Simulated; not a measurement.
# FrLuS2 (space group R-3m, from a cell of CsLuS2)

Level of theory: DFT, PBEsol, scalar-relativistic, no spin polarisation; plane waves to 600 eV with PAW datasets, 8×8×8 k-mesh, Gaussian smearing of 0.05 eV; PAW files: the program's generated set soft_2.

```xyz
4
Lattice="1.9845 1.1458 8.0482 -1.9845 1.1458 8.0482 0.0000 -2.2915 8.0482" Properties=species:S:1:pos:R:3 pbc="T T T"
Fr    0.0000    0.0000    0.0000
Lu    0.0000    0.0000   12.0723
S     0.0000    0.0000   18.6975
S     0.0000    0.0000    5.4472
```

The cell came from substitution into a structure type; whether the compound takes it is for experiment to say.

Which orbitals make up the states within about 0.6 eV of each band edge?

Valence edge: S 3p 92 %. Conduction edge: Lu 5d 72 %, Fr 7s 15 %, S 3p 9 %. Shares are among the projected shells; the gap is 1.79 eV. These shells hold only 71 % of the states at the conduction edge; the rest lies on orbitals that aren't projected.

Density of states (tetrahedra, averaged over 0.4 eV; states/eV per cell of 4 atoms; energy in eV from the Fermi level):

| E (eV) | DOS |
| --- | --- |
| -4.85 | 0.0 |
| -4.45 | 35.4 |
| -4.05 | 2.6 |
| -3.65 | 2.5 |
| -3.25 | 3.9 |
| -2.85 | 3.0 |
| -2.45 | 6.7 |
| -2.05 | 4.5 |
| -1.65 | 4.0 |
| -1.25 | 2.3 |
| -0.85 | 0.1 |
| -0.45 | 0.0 |
| -0.05 | 0.0 |
| 0.35 | 0.0 |
| 0.75 | 0.0 |
| 1.15 | 0.4 |
| 1.55 | 1.0 |
| 1.95 | 1.9 |
| 2.35 | 1.7 |
| 2.75 | 2.7 |
| 3.15 | 2.8 |
| 3.55 | 3.2 |
| 3.95 | 4.4 |

Formal charges Fr⁺, Lu³⁺, S²⁻ balance and leave closed shells on every ion, so a band insulator is expected, and the gap is 1.79 eV.

Kohn–Sham gaps of semilocal functionals lie under measured ones, often by a third or more. For elements this heavy, spin–orbit coupling would shift levels and gaps; it isn't included here.

Cost: a run of the PBEsol single point behind this (4 atoms in its input) took 35 s (wall time) on 4 threads of Arm Neoverse V1, with a peak memory of 1.3 GiB. The command was `dft run input.yaml --threads 4 --pin off --max-ram 4096MiB --backend cpu --events-out ev --progress --plain --runs-dir out`. The host was shared, and the program was a development build.
